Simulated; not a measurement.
Level of theory: DFT, r²SCAN, scalar-relativistic, no spin polarisation; plane waves to 600 eV with PAW datasets, Γ-centred 10×10×10 mesh, 0.05 eV Gaussian smearing. The datasets are the program's generated set soft_2.

A crystal of composition XN, relaxed at this level of theory, gives this pattern between 10° and 80°.

Cu Kα1 powder pattern (kinematic, no thermal factors).
```
2θ (°)  relative intensity
 26.44                 100
 30.63                  45
 43.86                  45
 51.95                  50
 54.44                  13
 63.77                   7
 70.28                  21
 72.39                  18
```

Question: Which lattice and cell does the pattern come from?

Answer: Cubic, space group F-43m (No. 216), a = 5.833 Å, b = 5.833 Å, c = 5.833 Å, α = 90.00°, β = 90.00°, γ = 90.00°. The line positions fix the lattice at most, not the space group, and lines under 1 % of the strongest aren't listed; this is the group of the computed cell.

The calculation on XN, where X is one element, gave:

| Item | Value |
| --- | --- |
| Band gap | 0.52 eV |
| Smallest direct gap | 2.48 eV |
| Bader charges | X 1.89; N -1.89 e |
| f electrons (orthogonalised atomic orbitals) | X 0.48 |
| Formation energy from the elements (0 K, uncorrected) | -1.24 eV/atom |
| Bulk modulus (Birch–Murnaghan) | 78 GPa |
| Pressure derivative B0′ | 3.6 |
| Shear modulus (Hill) | 17.0 GPa |
| Young's modulus | 48 GPa |
| Poisson's ratio | 0.40 |
| Elastically stable | yes |

Sites: X on 4a, N on 4d.

Question: Which element is X?
A. Pa
B. Th
C. Ra
D. Ac

Answer: D. X is Ac, so the compound is AcN.

The cell came from substitution into a structure type; whether the compound takes it is for experiment to say.

Semilocal functionals underestimate band gaps, commonly by a third or more. These numbers lack spin–orbit coupling.

Wall time of the runs with 2 atoms in the input, where recorded: r2SCAN single point (6 runs), 3.7 to 17 s each; r2SCAN elastic-constant run, 84 s. They ran on 2 threads (processor not recorded). This isn't a like-for-like benchmark. The program was a development build.
